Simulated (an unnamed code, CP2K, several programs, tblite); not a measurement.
Energy against volume for MgZnO₂, ordered on the rocksalt lattice (P4/mmm) with 4 atoms a cell, at fixed shape and fractional coordinates, computed by several methods (PBE and r2SCAN, where shown, with plane waves in the unnamed code); the cell shown is that of r2SCAN. With free coordinates or axes held, a curve is too stiff, and on another method's shape its minimum isn't the method's own volume. It is tetragonal, P4/mmm (No. 123); a = 2.999 Å, c = 4.234 Å in the conventional setting, 9.52 Å³ an atom. Around Mg lie 6 O at 2.12 Å; around O lie 2 Mg at 2.12 Å and 4 Zn at 2.12 Å; around Zn lie 6 O at 2.12 Å; around O lie 2 Zn at 2.12 Å and 4 Mg at 2.12 Å. These are computed values for a spin-unpolarised cell that may be hypothetical; none is a measurement. Energies count from each curve's lowest point; fits are third-order Birch-Murnaghan.

```yaml
crystal:
  lattice:
    - [2.99931, 0.00000, 0.00000]
    - [0.00000, 2.99931, 0.00000]
    - [0.00000, 0.00000, 4.23405]
  atoms:
    - { symbol: Mg, position: [0.00000, 0.00000, 0.00000] }
    - { symbol: O, position: [0.00000, 0.00000, 0.50000] }
    - { symbol: Zn, position: [0.50000, 0.50000, 0.50000] }
    - { symbol: O, position: [0.50000, 0.50000, 0.00000] }
```

Task: PBE, on the shape of its own relaxed cell, gives
```tsv
V (Å³/atom)	E (meV/atom)
9.310	19.52
9.607	4.63
9.904	0.00
10.201	4.13
10.498	15.78
```
What equilibrium volume and bulk modulus follow?

Result: V₀ = 9.90 Å³ an atom and B₀ = 157 GPa.

PBE/SZV (CP2K), on the shape of the cell shown:
```csv
V (Å³/atom),E (meV/atom)
8.380,295.93
8.951,145.20
9.522,53.01
10.094,9.86
10.665,0.00
```
The lowest point is an end point, so the minimum isn't bracketed.

GFN1-xTB (tblite), on the shape of the cell shown, as a cluster of 72 atoms at the zone centre:
```tsv
V (Å³/atom)	E (meV/atom)
8.380	432.82
8.951	261.39
9.522	139.62
10.094	55.41
10.665	0.00
```
This method gives a far smaller gap than DFT in a full basis, or none.
The lowest point is an end point, so the minimum isn't bracketed.

light PBE (260 eV, its own mesh), on the shape of the cell shown:
```tsv
V (Å³/atom)	E (meV/atom)
8.760	48.83
9.141	54.73
9.522	17.45
9.903	0.00
10.284	31.87
10.665	25.63
```
The points scatter about a smooth fit, as a low cutoff and a light mesh can make them, so no fit is quoted.

Task: r2SCAN, on the shape of its own relaxed cell, gives
```csv
V (Å³/atom),E (meV/atom)
8.951,21.42
9.237,5.07
9.522,0.00
9.808,4.55
10.094,17.32
```
What equilibrium volume and bulk modulus follow?

Result: V₀ = 9.52 Å³ an atom and B₀ = 179 GPa.

Wall times, where recorded: PBE single point in the unnamed code (11 runs, 4 atoms), 0.43 to 1.6 s each on 2 threads; r2SCAN single point in the unnamed code (5 runs, 4 atoms), 4.1 to 4.3 s each on 2 threads. They ran on Arm Neoverse V1. The hosts were shared with other jobs. The unnamed code was a development build.
